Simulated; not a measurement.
**Structure optimisation: germanium, simple cubic**

Computed with DFT, PBE, plane waves (420 eV) with PAW, scalar-relativistic.

k-point mesh 11×11×11, Fermi-Dirac smearing 0.1 eV, no spin polarisation. Cell and atoms relax.

Starting structure:

```
CELL_PARAMETERS angstrom
2.74915 0.00000 0.00000
0.00000 2.74915 0.00000
0.00000 0.00000 2.74915
ATOMIC_POSITIONS crystal
Ge 0.00000 0.00000 0.00000
```

Task: What cell does the relaxation end in?

Result: Pm-3m with a = 2.714 Å; 19.99 Å³ per atom against 20.78 at the start (-3.8 %).

Task: How much energy does the relaxation gain?

Result: 6.2 meV per atom.

The PBE relaxation behind this took 5.9 s of wall time on one thread of Intel Xeon Platinum 8259CL (Skylake/Cascade Lake). The host was shared, so the time is rough. The program was a development build.
